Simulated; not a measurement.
Theory: DFT PBE, scalar-relativistic, plane waves, PAW. All cells share a 420 eV cutoff and Γ-centred k meshes spaced at most about 0.3 Å⁻¹ (about 0.25 or finer for metals, 2π included). No spin polarisation.

These are static total energies at zero pressure.

Compare these two cells of Ba3SbS2, each relaxed at this level.

A.

Space group R-3m:H (No. 166). a = 4.486 Å, b = 4.486 Å, c = 37.352 Å, α = 90.00°, β = 90.00°, γ = 120.00°
| atom | site | symmetry | x | y | z |
| --- | --- | --- | --- | --- | --- |
| Ba | 6c | 3m | 0.6667 | 0.3333 | 0.0656 |
| Ba | 3b | -3m | 0.3333 | 0.6667 | 0.1667 |
| Sb | 3a | -3m | 0.0000 | 0.0000 | 0.0000 |
| S | 6c | 3m | 0.0000 | 0.0000 | 0.1164 |

B.

Space group P6/mmm (No. 191). a = 8.176 Å, b = 8.176 Å, c = 4.017 Å, α = 90.00°, β = 90.00°, γ = 120.00°
```csv
atom,site,symmetry,x,y,z
Ba,3g,mmm,0.5000,0.5000,0.5000
Sb,1a,6/mmm,0.0000,0.0000,0.0000
S,2c,-6m2,0.6667,0.3333,0.0000
```

Task: Which form is favoured at zero pressure, and by what margin per atom?

Result: A is lower, by 249 meV/atom. A has space group R-3m (No. 166), 36.2 Å³/atom and no gap on its mesh; B has space group P6/mmm (No. 191), 38.8 Å³/atom and no gap. Counting S or Sb atoms around Ba (for each partner element, those within 1.25 times its shortest distance or 1.15 times the sum of covalent radii, where it is the nearest in units of that sum or under 1.3; a plus sign parts groups by distance over the sum of covalent radii), A has Ba 6 and B has Ba 4+4. The denser one is the lower, and pressure would at first widen the difference. In A, Ba on a site of symmetry 3m is surrounded by 3 S at 3.21 Å and 3 Sb at 3.57 Å; Sb is surrounded by 6 Ba at 3.57 Å, 2 S at 4.35 Å and 6 Sb at 4.49 Å; S has 6 Ba at 3.20–3.21 Å and 1 Sb at 4.35 Å; 1 more site not described. In B, around Ba lie 4 S at 3.10 Å, 6 Ba at 4.02–4.09 Å and 4 Sb at 4.55 Å; Sb is surrounded by 2 Sb at 4.02 Å and 12 Ba at 4.55 Å; S has 6 Ba at 3.10 Å. Both come from invented guesses. The lowest form computed isn't among them: it has space group P-3m1 (No. 164), 36.6 Å³/atom and lies 26 meV/atom below the best shown.

These runs have no spin–orbit coupling, which can matter for Sb. In R-3m, P6/mmm an odd number of electrons in the primitive cell allows no gap without spin; a larger cell or a magnetic state could open one. A magnetic state wasn't ruled out in cells without spin, among them R-3m, P6/mmm. Cells relaxed within their symmetry can be saddle points. Some candidate types were left out of the draw beforehand, so a known form may be missing.
